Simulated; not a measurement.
## What strain does to NaAlO₂ (ordering on rocksalt)

An ordered 4-atom cell of NaAlO₂ on the rocksalt lattice (R-3m), relaxed with r2SCAN in a plane-wave code. The symmetry is R-3m (No. 166, trigonal); a = 2.865 Å, c = 15.841 Å in the conventional setting, 9.39 Å³ an atom. Around Na lie 6 O at 2.33 Å; around Al lie 6 O at 1.93 Å; around O lie 3 Al at 1.93 Å and 3 Na at 2.33 Å.

The axes x, y and z are those of this cell:
```xyz
4
Lattice="1.4326 0.8271 5.2805 -1.4326 0.8271 5.2805 0.0000 -1.6543 5.2805" Properties=species:S:1:pos:R:3 pbc="T T T"
Na    1.4326    0.8271    5.2805
Al    0.0000    0.0000    7.9207
O     0.0000    0.0000    3.6407
O     0.0000    0.0000   12.2008
```

Unstrained: The PBE gap is indirect, 5.110 eV (Γ–S₀ (0.29 of the way from Γ) to Γ), below the direct gap of 5.122 eV at Γ. Least and direct gap differ so little that the kind isn't settled. r2SCAN gives an indirect gap of 5.906 eV, from Γ–S₀ (0.29 of the way from Γ) to Γ; the least direct gap is 5.914 eV at Γ. Least and direct gap differ so little that the kind isn't settled. The HSE06 gap is direct at Γ: 6.862 eV. Meshes: PBE 10×10×10, r2SCAN 10×10×10, HSE06 8×8×8. Strains are changes of length per length. After each strain the atoms were relaxed again with r2SCAN within the symmetry that the strain leaves, so tilts or polar shifts that break it weren't tested; points keep the names that they have in the unstrained zone. (Calculated; spin-unpolarised; the phase may be known or hypothetical.)

Changes of the least gap in eV (an overlap counts as a negative gap):
```csv
strain,volume change (%),space group,PBE,r2SCAN,HSE06,"energy rise, r2SCAN (meV/atom)"
isotropic +1.5 % on every length,+4.6,R-3m,–,–,-0.483,–
"epitaxial +1.5 % in the xy plane, free normal strain -0.47 %",+2.5,R-3m,–,–,-0.297,–
```

Isotropic +1.5 % on every length. HSE06: the gap goes from 6.862 to 6.379 eV (-0.483 eV); it turns from direct (Γ) to indirect (Γ–S₀ (0.29) → Γ); least and direct gap lie within 0.04 eV, so its kind isn't settled; with HSE06 the top three valence levels at Γ, grouped 2+1 from the top over 247 meV, become 2+1 over 207 meV.

Epitaxial +1.5 % in the xy plane, free normal strain -0.47 %. HSE06: the gap goes from 6.862 to 6.565 eV (-0.297 eV); it turns from direct (Γ) to indirect (Γ–S₀ (0.29) → Γ); with HSE06 the top three valence levels at Γ, grouped 2+1 from the top over 247 meV, become 2+1 over 105 meV.

Where an edge lies off the special points, it is a point of the mesh or the k point where a search put PBE's edge or least direct gap, reused for the other functionals, whose own edges may lie a little apart.

The splittings at Γ are without spin-orbit coupling, which regroups them where it is of like size or larger.

Wall times with 4 atoms in the input: PBE single point, 7.1 s; r2SCAN single point, 15 s; HSE06 single point (3 runs), 10 to 12 min each. They ran on 2 threads (processor not recorded). This isn't a like-for-like benchmark. The program was a development build.
